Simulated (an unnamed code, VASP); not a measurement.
**Ru: VASP beside the unnamed code**

The input POSCAR:

```
Ru
1.0
    3.4816952868      0.0000000000      0.0000000000
   -1.7408476434      3.0152365666      0.0000000000
    0.0000000000      0.0000000000      3.9500998522
Ru
3
Direct
    0.2254000000      0.0000000000      0.3333333333
    0.0000000000      0.2254000000      0.6666666667
    0.7746000000      0.7746000000      0.0000000000
```

INCAR.step1

```
ALGO     = Normal         # electronic algorithm
EDIFF    = 1E-4           # SCF threshold, eV
ENCUT    = 520            # plane-wave cutoff, eV
GGA      = PE             # functional
ISMEAR   = 0              # smearing method
LASPH    = T              # aspherical terms in the spheres
LCHARG   = F              # write CHGCAR
LREAL    = F              # projectors in reciprocal space
LWAVE    = T              # write WAVECAR
NBANDS   = 28             # bands
NELM     = 100            # most SCF steps
PREC     = Accurate       # precision mode
SIGMA    = 0.1            # smearing width, eV
```

INCAR.step2

```
ALGO     = Normal         # electronic algorithm
EDIFF    = 1E-6           # SCF threshold, eV
ENCUT    = 520            # plane-wave cutoff, eV
ISIF     = 2              # what is computed and relaxed
ISMEAR   = 0              # smearing method
ISTART   = 1            
LASPH    = T              # aspherical terms in the spheres
LCHARG   = F              # write CHGCAR
LMIXTAU  = T            
LREAL    = F              # projectors in reciprocal space
LWAVE    = F              # write WAVECAR
METAGGA  = R2SCAN         # meta-GGA
NBANDS   = 28             # bands
NELM     = 100            # most SCF steps
PREC     = Accurate       # precision mode
SIGMA    = 0.1            # smearing width, eV
```

File KPOINTS:

```
k-points
0
Gamma
  6 6 4
```

Input for the unnamed code:

```yaml
crystal:
  lattice:
    - [3.4816952868, 0.0, 0.0]
    - [-1.7408476434, 3.0152365666, 0.0]
    - [0.0, 0.0, 3.9500998522]
  atoms:
    - { symbol: Ru, position: [0.2254, 0.0, 0.3333333333] }
    - { symbol: Ru, position: [0.0, 0.2254, 0.6666666667] }
    - { symbol: Ru, position: [0.7746, 0.7746, 0.0] }
basis:
  ecutwfc: 500
kpoints:
  mp_grid: { grid: [6, 6, 4] }
hamiltonian:
  xc: r2scan
scf:
  occupations: { method: gaussian, width: 0.1 }
  lower_state_search: "off"
output:
  forces: true
  stress: true
  eigenvalues: true
```

Alike in both runs: task single point; functional r2SCAN; k mesh 6 × 6 × 4; occupations gaussian, width 0.1 eV; no spin polarisation.

|  | VASP | unnamed code |
| --- | --- | --- |
| version | VASP 6.6.1 | unnamed code |
| potentials or method | VASP PAW PBE potentials, release 64 (Ru_pv) | scalar-relativistic, plane waves, PAW |
| plane-wave cutoff (eV) | 520 | 500 |
| valence electrons in the cell | 42 | 48 |

```csv
,VASP,unnamed code,unnamed code less VASP
gap on the k mesh at the Fermi level (eV),none,none,-
rms of the force components (eV/Å),12.556,11.731,-0.8252
```

Atom by atom the forces differ by 0.825 eV/Å (rms over components). A gap of «none» marks a metal or a gap that the smearing closes. The two sets of potentials don't hold the same shells in valence.

Caveats: the k mesh is coarse (spacing up to 0.40 Å⁻¹), so the values aren't converged; the PAW data sets were made with another functional, which shifts forces and pressure a little (VASP).
